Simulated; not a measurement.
Computed with DFT PBE, scalar-relativistic, plane waves, PAW. All cells share a 420 eV cutoff and Γ-centred k meshes spaced at most about 0.3 Å⁻¹ (about 0.25 or finer for metals, 2π included). No spin polarisation.

Temperature and zero-point effects are left out.

Compare these two cells of ScIn3As2, each relaxed at this level.

A.

```yaml
crystal:
  lattice:
    - [5.70337, 0.00000, 0.00000]
    - [-2.85169, 4.93927, 0.00000]
    - [0.00000, 0.00000, 5.32833]
  atoms:
    - { symbol: Sc, position: [0.00000, 0.00000, 0.83283] }
    - { symbol: In, position: [0.50000, 0.50000, 0.47514] }
    - { symbol: In, position: [0.50000, 0.00000, 0.47514] }
    - { symbol: In, position: [0.00000, 0.50000, 0.47514] }
    - { symbol: As, position: [0.66667, 0.33333, 0.96769] }
    - { symbol: As, position: [0.33333, 0.66667, 0.96769] }
```

B.

```yaml
crystal:
  lattice:
    - [5.68520, 0.00000, 0.00000]
    - [0.00000, 5.68520, 0.00000]
    - [0.00000, 0.00000, 8.08158]
  atoms:
    - { symbol: Sc, position: [0.00000, 0.00000, 0.00000] }
    - { symbol: In, position: [0.00000, 0.50000, 0.00000] }
    - { symbol: In, position: [0.50000, 0.00000, 0.00000] }
    - { symbol: In, position: [0.50000, 0.50000, 0.50000] }
    - { symbol: As, position: [0.50000, 0.50000, 0.18182] }
    - { symbol: As, position: [0.50000, 0.50000, 0.81818] }
```

Problem. Which is lower in energy, and by how much?

Solution. A is lower, by 0.39 eV/atom. A has space group P6mm (No. 183), 25.0 Å³/atom and no gap on its mesh; B has space group P4/mmm (No. 123), 43.5 Å³/atom and no gap. Counting As atoms around In and Sc (those within 1.25 times the shortest such distance or 1.15 times the sum of covalent radii; the shortest distance is added where it is long for a bond; a slash parts the counts of unlike sites), A has Sc 6, In 4 from 3.1 Å and B has Sc 8 from 4.3 Å, In 2/4 from 3.2 Å. The denser one is the lower, and pressure would at first widen the difference. Even the lower one lies +0.13 eV/atom against the reference forms of the elements (uncorrected), so neither is stable at this level. In A, Sc is surrounded by 6 As at 3.37 Å and 6 In at 3.43 Å; around In lie 4 In at 2.85 Å, 4 As at 3.10–3.17 Å and 2 Sc at 3.43 Å; As has 6 In at 3.10–3.17 Å, 3 As at 3.29 Å and 3 Sc at 3.37 Å. In B, Sc is surrounded by 4 In at 2.84 Å; In on a site of symmetry mmm has 2 Sc at 2.84 Å and 4 As at 3.20 Å; As is surrounded by 1 In at 2.57 Å, 1 As at 2.94 Å and 4 In at 3.20 Å; 1 more site not described. Both come from invented guesses.

Cells relaxed within their symmetry can be saddle points.
